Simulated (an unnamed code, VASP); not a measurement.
**GaN (GaN (10-10), 8 units) in two plane-wave programs**

One calculation is typed for both programs; each brings its own data sets. How far apart do they land? Of the first pair: The structure shown is the start of the unnamed-code relaxation below; VASP solves that cell, so the two are compared at the walk's first step.

Method: plane waves, with VASP 6.6.1 beside it; PBE, in the unnamed code.

## Step 1: Set-up

The cell holds 32 atoms: 16 Ga and 16 N. Its edges and angles: a = 3.190 Å, b = 5.190 Å, c = 38.259 Å, α = 90.0°, β = 90.0°, γ = 90.0°. It derives from GaN (wurtzite GaN). Vacuum lies along c.

Coordinates:

```xyz
32
Lattice="3.1900 0.0000 0.0000 0.0000 5.1900 0.0000 0.0000 0.0000 38.2592" Properties=species:S:1:pos:R:3
Ga    0.0000    0.0000    9.0000
Ga    1.5950    2.5950    9.9209
Ga    1.5950    0.0000   11.7626
Ga    0.0000    2.5950   12.6835
Ga    0.0000    0.0000   14.5252
Ga    1.5950    2.5950   15.4461
Ga    1.5950    0.0000   17.2879
Ga    0.0000    2.5950   18.2087
Ga    0.0000    0.0000   20.0505
Ga    1.5950    2.5950   20.9714
Ga    1.5950    0.0000   22.8131
Ga    0.0000    2.5950   23.7340
Ga    0.0000    0.0000   25.5757
Ga    1.5950    2.5950   26.4966
Ga    1.5950    0.0000   28.3383
Ga    0.0000    2.5950   29.2592
N     0.0000    1.9566    9.0000
N     1.5950    4.5516    9.9209
N     1.5950    1.9566   11.7626
N     0.0000    4.5516   12.6835
N     0.0000    1.9566   14.5252
N     1.5950    4.5516   15.4461
N     1.5950    1.9566   17.2879
N     0.0000    4.5516   18.2087
N     0.0000    1.9566   20.0505
N     1.5950    4.5516   20.9714
N     1.5950    1.9566   22.8131
N     0.0000    4.5516   23.7340
N     0.0000    1.9566   25.5757
N     1.5950    4.5516   26.4966
N     1.5950    1.9566   28.3383
N     0.0000    4.5516   29.2592
```

## Step 2: unnamed code: relaxation, PBE

The unnamed code runs on its default PAW (the set named soft_2) files.

The two programs are compared at the cell with which this relaxation starts, whose forces are those of its first step.

File input.yaml:

```yaml
crystal:
  lattice:
    - [3.19, 0.0, 0.0]
    - [0.0, 5.19, 0.0]
    - [0.0, 0.0, 38.2592209459]
  atoms:
    - { symbol: Ga, position: [0.0, 0.0, 0.2352374089] }
    - { symbol: "N", position: [0.0, 0.377, 0.2352374089] }
    - { symbol: Ga, position: [0.5, 0.5, 0.2593067353] }
    - { symbol: "N", position: [0.5, 0.877, 0.2593067353] }
    - { symbol: Ga, position: [0.5, 0.0, 0.3074453883] }
    - { symbol: "N", position: [0.5, 0.377, 0.3074453883] }
    - { symbol: Ga, position: [0.0, 0.5, 0.3315147147] }
    - { symbol: "N", position: [0.0, 0.877, 0.3315147147] }
    - { symbol: Ga, position: [0.0, 0.0, 0.3796533677] }
    - { symbol: "N", position: [0.0, 0.377, 0.3796533677] }
    - { symbol: Ga, position: [0.5, 0.5, 0.4037226941] }
    - { symbol: "N", position: [0.5, 0.877, 0.4037226941] }
    - { symbol: Ga, position: [0.5, 0.0, 0.4518613471] }
    - { symbol: "N", position: [0.5, 0.377, 0.4518613471] }
    - { symbol: Ga, position: [0.0, 0.5, 0.4759306735] }
    - { symbol: "N", position: [0.0, 0.877, 0.4759306735] }
    - { symbol: Ga, position: [0.0, 0.0, 0.5240693265] }
    - { symbol: "N", position: [0.0, 0.377, 0.5240693265] }
    - { symbol: Ga, position: [0.5, 0.5, 0.5481386529] }
    - { symbol: "N", position: [0.5, 0.877, 0.5481386529] }
    - { symbol: Ga, position: [0.5, 0.0, 0.5962773059] }
    - { symbol: "N", position: [0.5, 0.377, 0.5962773059] }
    - { symbol: Ga, position: [0.0, 0.5, 0.6203466323] }
    - { symbol: "N", position: [0.0, 0.877, 0.6203466323] }
    - { symbol: Ga, position: [0.0, 0.0, 0.6684852853] }
    - { symbol: "N", position: [0.0, 0.377, 0.6684852853] }
    - { symbol: Ga, position: [0.5, 0.5, 0.6925546117] }
    - { symbol: "N", position: [0.5, 0.877, 0.6925546117] }
    - { symbol: Ga, position: [0.5, 0.0, 0.7406932647] }
    - { symbol: "N", position: [0.5, 0.377, 0.7406932647] }
    - { symbol: Ga, position: [0.0, 0.5, 0.7647625911] }
    - { symbol: "N", position: [0.0, 0.877, 0.7647625911] }
kpoints:
  mp_grid: { grid: [8, 6, 1] }
hamiltonian:
  xc: pbe
scf:
  occupations: { method: fixed }
  convergence: { dr2_threshold: 1.0e-09 }
efield:
  axis: 3
  dipole_correction: true
  ramp_position: 0.97
  ramp_width: 0.06
relax:
  f_tol: 0.003
  max_steps: 100
output:
  write_potential: true
  write_density: true
  volumetric_format: npy
```

On the command line:

```
$ dft run input.yaml --threads 4 --pin off --max-ram 16384MiB --backend cpu --events-out ev --progress --plain --runs-dir out
```

Numbers of over 12 decimals in the logs are rounded to 6 here.

Log:

```text
Engine: dft, aarch64-unknown-linux-gnu
Pseudopotentials: kind: paw
Pseudopotential: Ga, paw, valence charge 13, recommended cutoff 420 eV (normal), Ga.paw
Pseudopotential: N, paw, valence charge 5, recommended cutoff 420 eV (normal), N.paw
Functional definition: PBE
  parameter kappa = 0.804
  parameter beta = 0.066725
  exchange = pbe_x(kappa = kappa, mu = beta*pi^2/3)
  correlation = pbe_c(beta = beta)
Crystal: 32 atoms, lattice volume = 633.423 Å³
Basis set: ecut = 420 eV, 12389 PW (Γ), exchange–correlation on 48×72×512 points (8 copies of the dense FFT grid, shifted against one another)
Bands: 176, of which v1, the nominal top of the filled ones, is band 144 counted from 1 (143 counted from 0)
Symmetry: 2 space group operations
k-points: 20 of 48 (time reversal used)
Non-local potential: Ga, projectors of the file, l = 0: 2, l = 1: 2, l = 2: 3, l = 3: 1
Non-local potential: N, projectors of the file, l = 0: 2, l = 1: 2, l = 2: 1
PAW form: soft (Blöchl's): semilocal exchange-correlation on the pseudo side does not see the compensation charge
PAW one-centre angular grid: Ga, 590 points (default); XC on 64 Gauss nodes
PAW one-centre angular grid: N, 110 points (default); XC on 64 Gauss nodes
Initial density: superposition of atomic densities (neutral atoms: chi_scale 0, normalization atom), corrected by the library's trained network
Initial wavefunctions: pseudopotential atomic-orbital guess
Functional: x = pbe(κ = 0.804, μ = 0.219515), c = pbe(β = 0.066725)
SCF iter   1: F=—  HF=-66682.303091 eV  |F-HF|=—  |Δ(HF+E_count)|=         —  Δρ=2.14e-3  dr2=7.27e-2  ethr=1.77e-3  p=0.000 e·Å  D=1.17e-13 V/Å  ΔV_dip=-0.00 eV  dr2_dipole=3.51e-8  V_vac-E_F(+/−)=4.89/4.89 eV  ⟨swp⟩=5.0  Hψ=12021  notcnv=0  defer=600
efield: sawtooth ramp at fractional position 0.9700 (set: `efield.ramp_position`, or a place that a band, a saddle search or an elastic batch's reference lends), width 0.0600; the density the first Hamiltonian is built on has a dipole p = 0.000 e·Å; the dipole correction subtracts the counter field D = 1.17e-13 V/Å, which shifts the + side's vacuum level by -0.00 eV against the − side's; the planar-averaged density in the ramp window peaks in size at 1.8e-5 e/Å³
preconditioner: auto → Resta (q_TF=auto, 2.392 Å⁻¹)  ε∞=3.4  [insulator: Δε(μ)=0.633 eV  Ē_g=16.110 eV  n_scr=140 (ndim 8)  ℏωp=25.0 eV  f_vac=0.403  ε∞_Penn≈3.4  vacuum switching on, ρ_ref=1.9e-2 e/Å³]
SCF iter   2: F=—  HF=-66682.302990 eV  |F-HF|=—  |Δ(HF+E_count)|=   1.01e-4  Δρ=1.00e-3  dr2=6.77e-3  ethr=2.52e-5  p=0.000 e·Å  D=2.20e-5 V/Å  ΔV_dip=-0.00 eV  dr2_dipole=2.69e-8  V_vac-E_F(+/−)=5.04/5.04 eV  ⟨swp⟩=3.0  Hψ=5647  notcnv=0  defer=600
density mixer auto → msr1: gapped (density of states about μ 0.13 of a free-electron gas's, 140 screened modes)
SCF iter   3: F=—  HF=-66682.303583 eV  |F-HF|=—  |Δ(HF+E_count)|=   5.93e-4  Δρ=5.41e-4  dr2=1.87e-3  ethr=2.35e-6  p=0.000 e·Å  D=7.83e-7 V/Å  ΔV_dip=-0.00 eV  dr2_dipole=1.95e-13  V_vac-E_F(+/−)=5.04/5.04 eV  ⟨swp⟩=2.2  Hψ=5885  notcnv=0  defer=600
SCF iter   4: F=—  HF=-66682.303896 eV  |F-HF|=—  |Δ(HF+E_count)|=   3.13e-4  Δρ=2.73e-4  dr2=5.97e-4  ethr=6.49e-7  p=-0.000 e·Å  D=-2.00e-6 V/Å  ΔV_dip=0.00 eV  dr2_dipole=4.97e-10  V_vac-E_F(+/−)=5.08/5.08 eV  ⟨swp⟩=3.0  Hψ=5729  notcnv=0  defer=600
SCF iter   5: F=—  HF=-66682.303908 eV  |F-HF|=—  |Δ(HF+E_count)|=   1.16e-5  Δρ=9.28e-5  dr2=6.01e-5  ethr=2.07e-7  p=0.000 e·Å  D=7.06e-7 V/Å  ΔV_dip=-0.00 eV  dr2_dipole=3.88e-11  V_vac-E_F(+/−)=5.08/5.08 eV  ⟨swp⟩=2.2  Hψ=5598  notcnv=0  defer=592
SCF iter   6: F=—  HF=-66682.303923 eV  |F-HF|=—  |Δ(HF+E_count)|=   1.52e-5  Δρ=2.81e-5  dr2=4.03e-6  ethr=2.09e-8  p=0.000 e·Å  D=4.09e-7 V/Å  ΔV_dip=-0.00 eV  dr2_dipole=6.09e-12  V_vac-E_F(+/−)=5.09/5.09 eV  ⟨swp⟩=2.9  Hψ=5935  notcnv=0  defer=573
SCF iter   7: F=—  HF=-66682.304252 eV  |F-HF|=—  |Δ(HF+E_count)|=   3.29e-4  Δρ=1.24e-5  dr2=8.31e-7  ethr=1.40e-9  p=-0.000 e·Å  D=-2.76e-7 V/Å  ΔV_dip=0.00 eV  dr2_dipole=2.78e-12  V_vac-E_F(+/−)=5.09/5.09 eV  ⟨swp⟩=2.1  Hψ=6237  notcnv=0  defer=553
SCF iter   8: F=—  HF=-66682.304252 eV  |F-HF|=—  |Δ(HF+E_count)|=   4.27e-7  Δρ=3.44e-6  dr2=6.35e-8  ethr=2.89e-10  p=-0.000 e·Å  D=-1.24e-7 V/Å  ΔV_dip=0.00 eV  dr2_dipole=1.62e-12  V_vac-E_F(+/−)=5.09/5.09 eV  ⟨swp⟩=2.1  Hψ=5860  notcnv=0  defer=553
SCF iter   9: F=—  HF=-66682.304252 eV  |F-HF|=—  |Δ(HF+E_count)|=   5.37e-8  Δρ=1.54e-6  dr2=1.47e-8  ethr=2.21e-11  p=0.000 e·Å  D=1.59e-7 V/Å  ΔV_dip=-0.00 eV  dr2_dipole=3.43e-12  V_vac-E_F(+/−)=5.09/5.09 eV  ⟨swp⟩=3.0  Hψ=8361  notcnv=0  defer=553
SCF iter  10: F=—  HF=-66682.304252 eV  |F-HF|=—  |Δ(HF+E_count)|=   1.14e-9  Δρ=6.44e-7  dr2=2.70e-9  ethr=5.09e-12  p=-0.000 e·Å  D=-6.57e-8 V/Å  ΔV_dip=0.00 eV  dr2_dipole=1.31e-12  V_vac-E_F(+/−)=5.09/5.09 eV  ⟨swp⟩=2.0  Hψ=5858  notcnv=0  defer=553
[...]
k-point 1: bands = [... 140 lower, 3.0558, 3.0560, 3.1336, 3.1502, 5.3796, 5.4706, 6.0914, 6.6566, ... 28 higher]
  k-point 2: bands = [... 140 lower, 2.9238, 2.9486, 3.0591, 3.0688, 6.0274, 6.0423, 6.8513, 7.2192, ... 28 higher]
  k-point 19: bands = [... 140 lower, 1.5908, 1.5908, 2.8117, 2.8117, 6.4743, 6.4743, 7.6038, 7.6038, ... 28 higher]
--- Relaxed structure (7 steps of the walk, 7 accepted, 0 SCFs on fresh bases) ---
  F+E_penalty+E_count = -66683.28506124 eV   max|allowed force component| = 1.588e-3 eV/Å
  atoms:
    - { symbol: Ga, position: [9.585084352763257e-18, 0.030105, 0.238352] }
    - { symbol: N, position: [-5.3533097217142984e-18, 0.377741, 0.231116] }
    - { symbol: Ga, position: [0.500000, 0.494204, 0.253068] }
    - { symbol: N, position: [0.500000, 0.871191, 0.255551] }
    - { symbol: Ga, position: [0.500000, 0.00162598, 0.305740] }
    - { symbol: N, position: [0.500000, 0.377281, 0.304246] }
    - { symbol: Ga, position: [-4.6959058613957584e-18, 0.495404, 0.328611] }
    - { symbol: N, position: [-3.3355312737546128e-18, 0.874828, 0.329304] }
    - { symbol: Ga, position: [-2.3875083040446977e-18, -0.00161024, 0.378079] }
    - { symbol: N, position: [-2.83796270170919e-18, 0.375967, 0.377662] }
    - { symbol: Ga, position: [0.500000, 0.497180, 0.402270] }
    - { symbol: N, position: [0.500000, 0.875514, 0.402533] }
    - { symbol: Ga, position: [0.500000, -0.00230272, 0.451151] }
    - { symbol: N, position: [0.500000, 0.375718, 0.450942] }
    - { symbol: Ga, position: [-8.835382386701786e-19, 0.497509, 0.475605] }
    - { symbol: N, position: [-4.320602175693924e-19, 0.875644, 0.475790] }
    - { symbol: Ga, position: [0, -0.00249084, 0.524395] }
    - { symbol: N, position: [0, 0.375644, 0.524210] }
    - { symbol: Ga, position: [0.500000, 0.497697, 0.548849] }
    - { symbol: N, position: [0.500000, 0.875718, 0.549058] }
    - { symbol: Ga, position: [0.500000, -0.00282048, 0.597730] }
    - { symbol: N, position: [0.500000, 0.375514, 0.597467] }
    - { symbol: Ga, position: [1.805796338599021e-18, 0.498390, 0.621921] }
    - { symbol: N, position: [2.464888439876146e-18, 0.875967, 0.622338] }
    - { symbol: Ga, position: [3.0356992414590715e-18, -0.00459563, 0.671389] }
    - { symbol: N, position: [2.5508966928291745e-18, 0.374828, 0.670696] }
    - { symbol: Ga, position: [0.500000, 0.501626, 0.694260] }
    - { symbol: N, position: [0.500000, 0.877281, 0.695754] }
    - { symbol: Ga, position: [0.500000, -0.00579636, 0.746932] }
    - { symbol: N, position: [0.500000, 0.371191, 0.744449] }
    - { symbol: Ga, position: [1.290699650654606e-18, 0.530105, 0.761648] }
    - { symbol: N, position: [5.621059267348568e-18, 0.877741, 0.768884] }
```

Wall time 11 min (4 threads of Arm Neoverse V1, shared host); peak memory 2.9 GiB.

## Step 3: VASP: single point, PBE, start cell, pair 1

The same cell, functional and mesh now go to VASP, with its own data sets.

Lines of VASP's logs that name or quote its potential files are left out.

File INCAR:

```
SYSTEM = GaN
PREC = Accurate
ENCUT = 520
EDIFF = 1E-06
NELM = 120
ISMEAR = 0
SIGMA = 0.01
LREAL = Auto
ALGO = Normal
GGA = PE
NBANDS = 168
LORBIT = 11
LWAVE = .FALSE.
LCHARG = .FALSE.
ISIF = 2
LDIPOL = .TRUE.
IDIPOL = 3
DIPOL = 0.5 0.5 0.5
LVHAR = .TRUE.
LASPH = .TRUE.
GGA_COMPAT = .FALSE.
EFERMI = MIDGAP
NELMDL = -8
KPAR = 4
```

File POSCAR:

```
GaN
1.0
    3.1900000000      0.0000000000      0.0000000000
    0.0000000000      5.1900000000      0.0000000000
    0.0000000000      0.0000000000     38.2592209459
Ga N
16 16
Direct
    0.0000000000      0.0000000000      0.2352374089
    0.5000000000      0.5000000000      0.2593067438
    0.5000000000      0.0000000000      0.3074453873
    0.0000000000      0.5000000000      0.3315147222
    0.0000000000      0.0000000000      0.3796533658
    0.5000000000      0.5000000000      0.4037227006
    0.5000000000      0.0000000000      0.4518613442
    0.0000000000      0.5000000000      0.4759306790
    0.0000000000      0.0000000000      0.5240693226
    0.5000000000      0.5000000000      0.5481386574
    0.5000000000      0.0000000000      0.5962773010
    0.0000000000      0.5000000000      0.6203466358
    0.0000000000      0.0000000000      0.6684852794
    0.5000000000      0.5000000000      0.6925546142
    0.5000000000      0.0000000000      0.7406932578
    0.0000000000      0.5000000000      0.7647625926
    0.0000000000      0.3770000000      0.2352374089
    0.5000000000      0.8770000000      0.2593067438
    0.5000000000      0.3770000000      0.3074453873
    0.0000000000      0.8770000000      0.3315147222
    0.0000000000      0.3770000000      0.3796533658
    0.5000000000      0.8770000000      0.4037227006
    0.5000000000      0.3770000000      0.4518613442
    0.0000000000      0.8770000000      0.4759306790
    0.0000000000      0.3770000000      0.5240693226
    0.5000000000      0.8770000000      0.5481386574
    0.5000000000      0.3770000000      0.5962773010
    0.0000000000      0.8770000000      0.6203466358
    0.0000000000      0.3770000000      0.6684852794
    0.5000000000      0.8770000000      0.6925546142
    0.5000000000      0.3770000000      0.7406932578
    0.0000000000      0.8770000000      0.7647625926
```

File KPOINTS:

```
Automatic mesh
0
Gamma
8 6 1
0 0 0
```

The projector-augmented-wave data sets are Ga_d and N (PBE family, release 64).

On the command line:

```
$ mpirun -np 4 vasp_std
```

Log:

```text
[banner, memory and clock lines left out]
running    4 mpi-ranks, on    1 nodes
[...]
LDA part: xc-table for (Slater+PW92), standard interpolation
 POSCAR, INCAR and KPOINTS ok, starting setup
[...]
entering main loop
       N       E                     dE             d eps       ncg     rms          rms(c)
DAV:   1     0.476263283300E+04    0.47626E+04   -0.11973E+05  7184   0.270E+03
DAV:   2     0.114983766007E+04   -0.36128E+04   -0.34377E+04  6720   0.815E+02
DAV:   3    -0.344551222421E+02   -0.11843E+04   -0.11247E+04  8704   0.297E+02
DAV:   4    -0.210267257794E+03   -0.17581E+03   -0.17308E+03  8264   0.114E+02
[...]
DAV:  31    -0.190202630089E+03   -0.36936E-05   -0.16150E-07  4704   0.294E-03    0.802E-04
DAV:  32    -0.190202638422E+03   -0.83329E-05   -0.43234E-07  4608   0.230E-03    0.289E-04
DAV:  33    -0.190202639144E+03   -0.72229E-06   -0.84565E-08  4728   0.117E-03
   1 F= -.19020264E+03 E0= -.19020264E+03  d E =0.000000E+00
```

OUTCAR, selected parts (step 3):

```text
  Total       10.3538217      3.7711594      8.9227331      0.0000000      0.0000000      0.0000000
  in kB       26.1888906      9.5387465     22.5691042      0.0000000      0.0000000      0.0000000
  external PRESSURE =      19.4322471 kB  Pullay stress =       0.0000000 kB

 POSITION                                       TOTAL-FORCE (eV/Angst)
 -----------------------------------------------------------------------------------
      0.00000      0.00000      9.00000         0.000000      2.036630      1.251011
      1.59500      2.59500      9.92087         0.000000     -1.171268     -1.544152
      1.59500      0.00000     11.76262         0.000000      0.526527      0.239216
      0.00000      2.59500     12.68350         0.000000     -0.212740     -0.153832
      0.00000      0.00000     14.52524         0.000000      0.096734      0.050910
      1.59500      2.59500     15.44612         0.000000     -0.036590     -0.029852
      1.59500      0.00000     17.28786         0.000000      0.022197      0.011007
      0.00000      2.59500     18.20874         0.000000      0.002715     -0.011986
      0.00000      0.00000     20.05048         0.000000      0.002715      0.011986
      1.59500      2.59500     20.97136         0.000000      0.022197     -0.011007
      1.59500      0.00000     22.81311         0.000000     -0.036590      0.029852
      0.00000      2.59500     23.73398         0.000000      0.096734     -0.050910
      0.00000      0.00000     25.57573         0.000000     -0.212740      0.153832
      1.59500      2.59500     26.49660         0.000000      0.526527     -0.239216
[...]
-----------------------------------------------------------------------------------
    total drift:                                0.000000      0.022851     -0.000080

  FREE ENERGIE OF THE ION-ELECTRON SYSTEM (eV)
  ---------------------------------------------------
  free  energy   TOTEN  =      -190.2026391438 eV

  energy  without entropy=     -190.2026391438  energy(sigma->0) =     -190.20263914

[... 3 further parts left out ...]
[key lines of the parts left out:]
E-fermi :   1.5348
```

## Step 4: Side by side

Known differences besides the potentials themselves: fixed occupations in the unnamed code, narrow Gaussian smearing in VASP; the cutoff is 420 eV in the unnamed code and 520 eV in VASP (PREC = Accurate, projectors in real space). Total energies have different zeros and are not compared.

Forces on 8 of the 32 atoms, those with the largest forces and the largest differences (eV/Å; atoms numbered as in POSCAR):

| atom | unnamed code x, y, z | VASP x, y, z |
| --- | --- | --- |
| Ga1 | 0.000, 2.044, 1.266 | 0.000, 2.037, 1.251 |
| Ga2 | 0.000, -1.168, -1.536 | 0.000, -1.171, -1.544 |
| Ga15 | 0.000, -1.168, 1.536 | 0.000, -1.171, 1.544 |
| Ga16 | 0.000, 2.044, -1.266 | 0.000, 2.037, -1.251 |
| N17 | 0.000, -0.695, 0.226 | 0.000, -0.678, 0.227 |
| N18 | 0.000, -0.524, -1.058 | 0.000, -0.536, -1.047 |
| N31 | 0.000, -0.524, 1.058 | 0.000, -0.536, 1.047 |
| N32 | 0.000, -0.695, -0.226 | 0.000, -0.678, -0.227 |

The forces differ by 4.7 meV/Å r.m.s., which is 0.9 % of the r.m.s. force of 0.504 eV/Å (both taken over all components). Where the cell holds vacuum, a pressure given here is an average over it and none of the material.

[end of part 1 of 2]

[Lines on the potential files, build, host, timing and source positions are cut from VASP's logs without a mark.]

[Logs are printed without paths, hosts, clocks, repeated set-up lines and the standing remarks that a program may print on its own settings, such as how far it seeks lower states.]

[Hosts, paths, dates, database ids (printed as entryN), source tags and the programs' standing remarks are cut or masked in the printed files.]

[VASP runs that did not converge can be left out without a line of their own.]
